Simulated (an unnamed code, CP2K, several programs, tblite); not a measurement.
Energy against volume for ZnHg₃Te₄, ordered on the zincblende lattice (P-43m) with 8 atoms a cell, at fixed shape and fractional coordinates, computed by several methods (PBE and r2SCAN, where shown, with plane waves in the unnamed code); the cell shown is that of r2SCAN. With free coordinates or axes held, a curve is too stiff, and on another method's shape its minimum isn't the method's own volume. The symmetry is P-43m (No. 215, cubic); conventional cell a = 6.457 Å, 33.65 Å³ an atom. Zn is surrounded by 4 Te at 2.67 Å; Te is surrounded by 1 Zn at 2.67 Å and 3 Hg at 2.84 Å; Hg is surrounded by 4 Te at 2.84 Å. The structure was generated, not taken from experiment, and needn't be the ground state; spin polarisation is off. Energies count from each curve's lowest point; fits are third-order Birch-Murnaghan.

```
Zn Te Hg
1.0
     6.45689    0.00000    0.00000
     0.00000    6.45689    0.00000
     0.00000    0.00000    6.45689
Zn Te Hg
1 4 3
Direct
  0.00000 0.00000 0.00000
  0.23882 0.23882 0.23882
  0.76118 0.76118 0.23882
  0.76118 0.23882 0.76118
  0.23882 0.76118 0.76118
  0.50000 0.50000 0.00000
  0.50000 0.00000 0.50000
  0.00000 0.50000 0.50000
```

PBE/SZV (CP2K), on the shape of the cell shown:

| V (Å³/atom) | E (meV/atom) |
| --- | --- |
| 29.612 | 245.17 |
| 31.631 | 110.40 |
| 33.650 | 34.94 |
| 35.669 | 1.84 |
| 37.688 | 0.00 |

The lowest point is an end point, so the minimum isn't bracketed.

r2SCAN, on the shape of its own relaxed cell:
```tsv
V (Å³/atom)	E (meV/atom)
31.631	17.50
32.640	4.03
33.650	0.00
34.659	3.78
35.669	14.24
```
V₀ = 33.64 Å³ an atom and B₀ = 42 GPa.

PBE/DZVP (CP2K), on the shape of the cell shown:
```
V (Å³/atom)  E (meV/atom)
     29.612        151.58
     31.631         56.11
     33.650         10.43
     35.669          0.00
     37.688         14.90
```
V₀ = 35.38 Å³ an atom and B₀ = 36 GPa.

GFN2-xTB (tblite), on the shape of the cell shown, as a cluster of 64 atoms at the zone centre:
```csv
V (Å³/atom),E (meV/atom)
29.612,309.22
31.631,180.82
33.650,97.57
35.669,39.89
37.688,0.00
```
The lowest point is an end point, so the minimum isn't bracketed.

light PBE (260 eV, its own mesh), on the shape of the cell shown:
```tsv
V (Å³/atom)	E (meV/atom)
30.958	96.83
32.304	69.94
33.650	47.88
34.996	24.07
36.342	3.77
37.688	0.00
```
The lowest point is an end point, so the minimum isn't bracketed.

Wall-clock times, where recorded: PBE single point in the unnamed code (6 runs, 8 atoms), 1.4 to 2.9 s each on 2 threads; r2SCAN single point in the unnamed code (5 runs, 8 atoms), 14 to 19 s each on 2 threads. They ran on Arm Neoverse V2. The times give a sense of scale. The hosts were shared, and the unnamed code was a development build.
